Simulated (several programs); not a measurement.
## What each method gives for MoGe2N4 (MoSi2N4-type monolayer)

MoGe2N4 (MoSi2N4-type monolayer), relaxed with r2SCAN in the unnamed code, was computed with several methods. The sheet's in-plane cell has a = 2.999 Å, b = 2.999 Å (γ = 120.0°), and its outermost atoms lie 7.32 Å apart along the normal. Mo is surrounded by 6 N at 2.11 Å; N is surrounded by 1 Ge at 1.85 Å and 3 Mo at 2.11 Å; Ge is surrounded by 4 N at 1.83–1.85 Å; N is surrounded by 3 Ge at 1.83 Å. Simulation only: spin-unpolarised, and no claim that this is the phase found in nature.

```
CELL_PARAMETERS angstrom
2.99877 0.00000 0.00000
-1.49939 2.59701 0.00000
0.00000 0.00000 38.90928
ATOMIC_POSITIONS crystal
Mo 0.00000 0.00000 0.33411
N 0.33333 0.66667 0.36526
N 0.33333 0.66667 0.30296
Ge 0.33333 0.66667 0.41292
Ge 0.33333 0.66667 0.25530
N 0.66667 0.33333 0.42819
N 0.66667 0.33333 0.24003
```
Two periodic directions, a and b.

Gaps and times are for a single point on this cell. Times are rough, from shared hosts (Arm Neoverse V1; Arm Neoverse V2), and each method has its own mesh and cell size. PM7 (MOPAC), GFN1-xTB (tblite), GFN2-xTB (tblite) treat a cluster of cells at its zone centre, which samples few k points: where these miss a band edge, the gap comes out too large for that reason alone. Gaps from k meshes are read at a limited set of points (mesh, symmetry points, PBE's band edges), so each method's own least gap may be somewhat smaller. xTB and the PM methods were fitted mostly to molecules, and can miss a solid's gap by electronvolts. Times of the plane-wave rungs are withheld (a dash), since they come from other jobs, hosts and meshes; the meshes of hybrids and Hartree-Fock don't converge their gaps to the digits shown. GLLB-SC's gap includes the derivative discontinuity. d marks a direct gap, i an indirect one (no mark: not told apart), a dash a value that wasn't computed or didn't pass its checks.

```csv
method,kind,gap (eV),atoms computed,processor time
GFN1-xTB (tblite),tight binding,1.33,cluster,–
"light PBE (260 eV, its own mesh)",light plane-wave,1.06 i,7,8.3 s
GFN2-xTB (tblite),tight binding,1.42,cluster,–
PM7 (MOPAC),semi-empirical,3.10,cluster,–
PBE,semilocal,1.06 i,7,–
GLLB-SC (GPAW),model potential,1.40,7,–
r2SCAN,semilocal,1.10 i,7,–
PBE+SOC,semilocal,1.05 i,7,–
HSE06,hybrid,1.44 i,7,–
PBE0,hybrid,2.10 i,7,–
```

Against HSE06 (1.44 eV) the nearest gap at the points sampled is that of GFN2-xTB (tblite) (-0.02 eV) and the farthest that of PM7 (MOPAC) (+1.66 eV). HSE06 is only a yardstick of convenience, and nearness to it can be luck.

Runs without a result: PM6 (MOPAC) (single point, out of time).

Only the rows marked +SOC include spin-orbit coupling.
